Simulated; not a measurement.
The calculation used an electronic-structure code, DFT PBE, scalar-relativistic, plane waves, PAW. Settings: cutoff 420 eV, Γ-centred meshes spaced at most about 0.3 Å⁻¹, and about 0.25 Å⁻¹ or finer for metals (2π included), Gaussian smearing. No spin polarisation.

These are static total energies at zero pressure.

Question: Order these relaxed structures of RbLaSn3 by energy, lowest first, with the energy over the lowest of them.
A. Space group R3m (No. 160), trigonal, a = 8.231 Å, c = 11.025 Å. Rb has 3 Sn at 3.92 Å, 6 Sn at 4.18 Å, 1 La at 4.46 Å, 3 La at 4.82 Å and 3 Sn at 4.89 Å; around La lie 3 Sn at 3.16 Å, 3 Sn at 3.44 Å, 1 Rb at 4.46 Å and 3 Rb at 4.82 Å; Sn is surrounded by 2 Sn at 2.88 Å, 1 La at 3.16 Å, 1 La at 3.44 Å, 1 Rb at 3.92 Å, 2 Rb at 4.18 Å, 4 Sn at 4.55 Å and 1 Rb at 4.89 Å.
B. Space group Cm (No. 8), monoclinic, a = 6.733 Å, b = 8.922 Å, c = 6.733 Å, β = 105.9°. Rb is surrounded by 2 Sn at 3.43–3.53 Å, 4 Sn at 3.80–3.83 Å and 3 La at 4.19–4.26 Å; La has 2 Sn at 3.17 Å, 4 Sn at 3.43–3.67 Å, 2 Sn at 3.91 Å and 3 Rb at 4.19–4.26 Å; Sn on a site of symmetry 1 has 2 Sn at 2.89–2.94 Å, 1 La at 3.17 Å, 1 La at 3.67 Å, 2 Sn at 3.71 Å and 2 Rb at 3.80–3.83 Å; Sn on a site of symmetry m has 2 Sn at 2.94 Å, 2 Rb at 3.43–3.53 Å and 2 La at 3.43–3.51 Å.

Answer: B (0 meV/atom), A (52 meV/atom). Counting all near atoms (those within 1.25 times the shortest distance at each site; a plus sign parts nearer from farther groups; a slash parts the counts of unlike sites): B has Rb 9, La 8, Sn 3/2+4; A has Rb 16, La 6, Sn 4. Both come from invented guesses. The lowest form computed isn't among them: it has space group Pmmm (No. 47), 35.7 Å³/atom and lies 160 meV/atom below the best shown.

Cells relaxed within their symmetry can be saddle points. Some types were kept out of the candidates beforehand, so the set may lack a known form.
